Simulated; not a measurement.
KNaCl₂ as one 4-atom ordering (R-3m) on the rocksalt lattice, relaxed with r2SCAN. It is trigonal, R-3m (No. 166); conventional cell a = 4.186 Å, c = 20.834 Å, 26.35 Å³ an atom. Around Na lie 6 Cl at 2.87 Å; around K lie 6 Cl at 3.09 Å; around Cl lie 3 Na at 2.87 Å and 3 K at 3.09 Å.

The axes x, y and z are those of this cell:
```yaml
crystal:
  lattice:
    - [2.09324, 1.20853, 6.94452]
    - [-2.09324, 1.20853, 6.94452]
    - [0.00000, -2.41707, 6.94452]
  atoms:
    - { symbol: Na, position: [0.00000, 0.00000, 0.00000] }
    - { symbol: K, position: [0.50000, 0.50000, 0.50000] }
    - { symbol: Cl, position: [0.25928, 0.25928, 0.25928] }
    - { symbol: Cl, position: [0.74072, 0.74072, 0.74072] }
```

Unstrained: PBE gives a direct gap of 5.100 eV at Γ. The r2SCAN gap is direct at Γ: 5.794 eV. Meshes: PBE 8×8×8, r2SCAN 8×8×8. Strains are changes of length per length. After each strain the atoms were relaxed again with r2SCAN within the symmetry that the strain leaves, so tilts or polar shifts that break it weren't tested; points keep the names that they have in the unstrained zone. Values at 0 K without nuclear motion; spin polarisation is off, and the phase may be a hypothetical one.

(1) Apply uniaxial +1.12 % along z, other directions held. How far does the gap move, against the unstrained cell?

(2) Estimate what biaxial -2.91 % in x and y, z held does to the gap.

## Answers

(1) PBE: the gap goes from 5.100 to 5.062 eV (-0.038 eV). r2SCAN: the gap goes from 5.794 to 5.756 eV (-0.038 eV). The r2SCAN energy rises by 0.4 meV an atom.

(2) PBE: the gap goes from 5.100 to 5.287 eV (+0.187 eV). r2SCAN: the gap goes from 5.794 to 5.987 eV (+0.193 eV). The r2SCAN energy rises by 7.4 meV an atom.

Wall time of the runs with 4 atoms in the input: PBE single point (2 runs), 2.1 to 2.2 s each on 4 threads; r2SCAN single point (3 runs), 5.9 to 53 s each on 2 to 4 threads; PBE band structure, 28 s on 2 threads; PBE relaxation, 51 s on 2 threads; r2SCAN relaxation, 1.9 min on 2 threads. They ran on Arm Neoverse V2 (where recorded). Each time covers all that its run computed. Some hosts were shared with other jobs. The program was a development build.
